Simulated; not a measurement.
input.yaml

```yaml
crystal:
  lattice:
    - [4.8647135685, 0.0, 0.0]
    - [0.0, 4.8647135685, 0.0]
    - [0.0, 0.0, 4.8647135685]
  atoms:
    - { symbol: Os, position: [0.0, 0.0, 1.0] }
    - { symbol: Os, position: [0.5, 0.5, 0.5] }
    - { symbol: Os, position: [0.25, 1.0, 0.5] }
    - { symbol: Os, position: [0.75, 1.0, 0.5] }
    - { symbol: Os, position: [0.5, 0.25, 1.0] }
    - { symbol: Os, position: [0.5, 0.75, 0.0] }
    - { symbol: Os, position: [0.0, 0.5, 0.25] }
    - { symbol: Os, position: [0.0, 0.5, 0.75] }
hamiltonian:
  xc: pbesol
  pseudopotentials:
    kind: paw
    paw:
      Os: "pseudopotentials/Os.paw"
basis:
  ecutwfc: 420
  fft_grid_basis: typed
kpoints:
  mp_grid: { grid: [7, 7, 7], shift: [0, 0, 0] }
magnetization:
  spin_polarized: false
scf:
  occupations: { method: fermi_dirac, width: 0.1 }
output:
  write_density: true
  write_potential: true
  elf: true
  volumetric_format: npy
```

and its output:

```
Warning: the record states the generating functional pbe (its physics header spells it `PBE`), which answers neither for hamiltonian.xc's functional nor for the pbesol family's — results may be inconsistent (PPs are generated against a specific XC)
Engine: dft, x86_64-unknown-linux-gnu
Pseudopotentials: kind: paw
Pseudopotential: Os, paw, valence charge 16, recommended cutoff 420 eV (normal) 
Functional definition: PBEsol
  exchange = pbesol_x
  correlation = pbesol_c
Crystal: 8 atoms, lattice volume = 115.126 Å³
Basis set: ecut = 420 eV, 2301 PW (Γ)
Bands: 77, of which v1, the nominal top of the filled ones, is band 64 counted from 1 (63 counted from 0)
Symmetry: 48 space group operations
Space group: Pm-3n (ITA 223), of the structure as read, at distance tolerance 4.9e-5 Å
k-points: 20 of 343
Non-local potential: Os, projectors of the file, l = 0: 3, l = 1: 2, l = 2: 2, l = 3: 1
PAW form: soft (Blöchl's): semilocal exchange-correlation on the pseudo side does not see the compensation charge
PAW frozen core: Os, regenerated for the run's functional, and the local potential with it (the file was generated under x = pbe(κ = 0.804, μ = 0.2195149727645171), c = pbe(β = 0.06672455060314922))
PAW one-centre angular grid: Os, 590 points (default); XC on 64 Gauss nodes
Initial density: superposition of atomic densities (neutral atoms: chi_scale 0, normalization atom), corrected by the library's trained network
Initial wavefunctions: pseudopotential atomic-orbital guess
Functional: x = pbesol(κ = 0.804, μ = 0.12345679012345678), c = pbesol(β = 0.046)
SCF iter   1: F=—  HF=-90003.421604 eV  |F-HF|=—  |Δ(HF+E_count)|=         —  Δρ=8.60e-3  dr2=9.04e-2  ethr=1.77e-3  ⟨swp⟩=5.0  Hψ=4738  notcnv=0
SCF iter   2: F=—  HF=-90003.418295 eV  |F-HF|=—  |Δ(HF+E_count)|=   3.31e-3  Δρ=4.50e-3  dr2=2.66e-2  ethr=7.06e-5  ⟨swp⟩=1.1  Hψ=1782  notcnv=0
SCF iter   3: F=—  HF=-90003.416490 eV  |F-HF|=—  |Δ(HF+E_count)|=   1.81e-3  Δρ=4.83e-4  dr2=3.11e-4  ethr=2.08e-5  ⟨swp⟩=1.1  Hψ=1546  notcnv=0
SCF iter   4: F=—  HF=-90003.416431 eV  |F-HF|=—  |Δ(HF+E_count)|=   5.87e-5  Δρ=9.91e-5  dr2=6.71e-6  ethr=2.43e-7  ⟨swp⟩=2.0  Hψ=2164  notcnv=0
SCF iter   5: F=—  HF=-90003.416431 eV  |F-HF|=—  |Δ(HF+E_count)|=   1.64e-7  Δρ=2.49e-5  dr2=4.55e-7  ethr=5.24e-9  ⟨swp⟩=2.5  Hψ=2577  notcnv=0
SCF iter   6: F=-90003.416431 eV  HF=-90003.416431 eV  |F-HF|=2.68e-9  |Δ(HF+E_count)|=   9.42e-8  Δρ=3.38e-6  dr2=8.64e-9  ethr=7.81e-11  ⟨swp⟩=3.2  Hψ=3107  notcnv=0
SCF 1 converged in 6 iterations: F = -90003.416431 eV  dr2 = 8.64e-9
SCF converged after 6 iterations
Free energy (F): -90003.416431 eV
Harris-Foulkes:  -90003.416431 eV  (|F-HF|=2.68e-9)
Internal energy: -90003.122340 eV  (E = F + TS)
E sigma→0 (E₀):  -90003.269385 eV
Entropy (-TS):   -0.294091 eV (-36.761 meV/atom)
Fermi energy:    25.241146 eV
--- Per-component energies (eV) ---
  E_band       = -627.843326
  E_kinetic    = 4504.844514
  E_local      = -6603.822319  (includes V_loc(G=0)·N_el)
  E_nonlocal   = 11.719876
  E_hartree    = 2713.298269
  E_xc         = -2120.780403
  E_vxc        = -2268.556620  (∫ρ·V_xc dr)
  E_paw        = -71040.997677  (= ΣΔE_a)
  E_vpaw       = -1698.625704  (= ΣTr[D̂ρ^β])
  E_aug_tail   = -0.000715  (compensation charges beyond the density's cutoff)
  E_ewald      = -17469.367349
  E_core_change = 1.983464  (= ΣΔE_core)
  E_smearing   = -0.294091  (= −TS)
  E_closure    = 0.000000  (closes the sum)
  Σ components = -90003.416431   (vs F -90003.416431, Δ=0.00e0)
--- Band table (eV; the first three rows and the last of 20) ---
  k-point 0: bands = ["-61.4790", "-61.4394", "-61.4394", "-61.3187", "-61.3187", "-61.3187", "-61.2599", "-61.2464", "-21.8169", "-21.8169", "-21.7050", "-21.1850", "-21.1850", "-21.1850", "-20.9513", "-20.9513", "-20.9513", "-20.6836", "-20.6836", "-20.6836", "-20.6048", "-20.6048", "-20.6048", "-20.4632", "-20.4632", "-20.4632", "-20.4486", "-20.4486", "-20.4486", "-20.2275", "-20.2275", "-20.2275", "14.2400", "17.3026", "17.3026", "18.6099", "18.8104", "18.8104", "18.8104", "19.0639", "19.9392", "19.9392", "19.9392", "20.3362", "20.3362", "20.3362", "20.6431", "21.0199", "21.0199", "21.3885", "21.3885", "21.7709", "21.7709", "21.7709", "22.5370", "22.5370", "22.5370", "24.3944", "24.3944", "24.3944", "24.4939", "24.4939", "24.4939", "24.7784", "24.7784", "25.7345", "25.7345", "26.6152", "26.6152", "26.6152", "27.4214", "27.4214", "27.4214", "29.1722", "29.1722", "29.1722", "30.8267"]
  k-point 1: bands = ["-61.4753", "-61.4403", "-61.4350", "-61.3258", "-61.3187", "-61.3187", "-61.2591", "-61.2473", "-21.8196", "-21.7850", "-21.6754", "-21.1800", "-21.1800", "-21.1491", "-20.9672", "-20.9672", "-20.9224", "-20.6797", "-20.6726", "-20.6726", "-20.6214", "-20.6214", "-20.6087", "-20.4902", "-20.4814", "-20.4496", "-20.4496", "-20.4434", "-20.4434", "-20.3046", "-20.2291", "-20.2291", "14.4370", "17.2368", "17.5092", "18.1519", "18.8438", "18.8438", "19.1055", "19.3634", "19.7847", "19.7847", "19.8846", "19.9574", "20.4402", "20.4402", "20.5591", "20.7483", "21.3703", "21.3934", "21.4837", "21.6687", "21.6687", "21.9611", "22.6578", "22.6578", "22.7316", "23.7070", "24.3082", "24.3082", "24.3761", "24.7211", "24.7211", "24.7802", "25.5470", "25.6237", "25.6825", "26.6638", "26.6638", "26.7796", "27.0932", "27.0932", "27.4288", "27.8872", "29.3610", "29.3610", "30.5697"]
  k-point 2: bands = ["-61.4665", "-61.4434", "-61.4213", "-61.3449", "-61.3187", "-61.3187", "-61.2574", "-61.2496", "-21.8224", "-21.7802", "-21.5032", "-21.1691", "-21.1691", "-21.0486", "-20.9958", "-20.9958", "-20.8489", "-20.6812", "-20.6812", "-20.6688", "-20.6253", "-20.6253", "-20.6217", "-20.6197", "-20.5342", "-20.4990", "-20.4348", "-20.4348", "-20.4228", "-20.4228", "-20.2331", "-20.2331", "14.9931", "17.0804", "17.7333", "17.8663", "18.9005", "18.9005", "19.0784", "19.4861", "19.5385", "19.5385", "19.6691", "20.0109", "20.3876", "20.5617", "20.5617", "20.8553", "21.4241", "21.5626", "21.7978", "21.7978", "21.9551", "22.0008", "22.6168", "22.6168", "22.9623", "23.2069", "23.9951", "23.9951", "24.3305", "24.8712", "25.2153", "25.2153", "25.2226", "25.3243", "26.1510", "26.5104", "26.5104", "26.5660", "27.0508", "27.0824", "27.0824", "27.4307", "29.4570", "29.4570", "29.8212"]
  k-point 19: bands = ["-61.4011", "-61.3970", "-61.3970", "-61.3699", "-61.3699", "-61.3682", "-61.2594", "-61.2593", "-21.3009", "-21.3009", "-21.2952", "-21.0490", "-21.0490", "-21.0290", "-20.9095", "-20.8944", "-20.8005", "-20.8005", "-20.7910", "-20.7610", "-20.7610", "-20.7327", "-20.6572", "-20.6572", "-20.6504", "-20.6504", "-20.5365", "-20.5254", "-20.5254", "-20.5145", "-20.5145", "-20.5129", "18.0621", "18.2178", "18.2178", "18.5575", "18.5636", "18.5636", "18.8140", "18.9038", "19.8146", "19.8146", "19.8834", "19.8834", "20.7086", "20.7086", "20.9454", "20.9454", "20.9605", "20.9674", "21.0638", "21.2266", "21.2266", "22.1597", "22.4174", "22.4174", "23.5997", "23.5997", "24.1773", "24.3877", "24.8002", "24.8002", "25.3064", "25.5195", "25.5195", "25.6264", "25.6821", "25.6821", "26.4830", "26.5189", "26.5189", "26.6828", "26.6828", "26.8231", "26.8231", "27.3038", "27.7386"]
```

Launched by

```sh
dft run input.yaml --threads 4 --pin off --max-ram 8192MiB --backend cpu --events-out ev --progress --plain --runs-dir out
```

On 4 threads of Intel(R) Xeon(R) 6975P-C (Granite Rapids) (shared host) this took about 1.4 s of wall time and 4.6 s of CPU time, with 0.57 GiB at the peak.
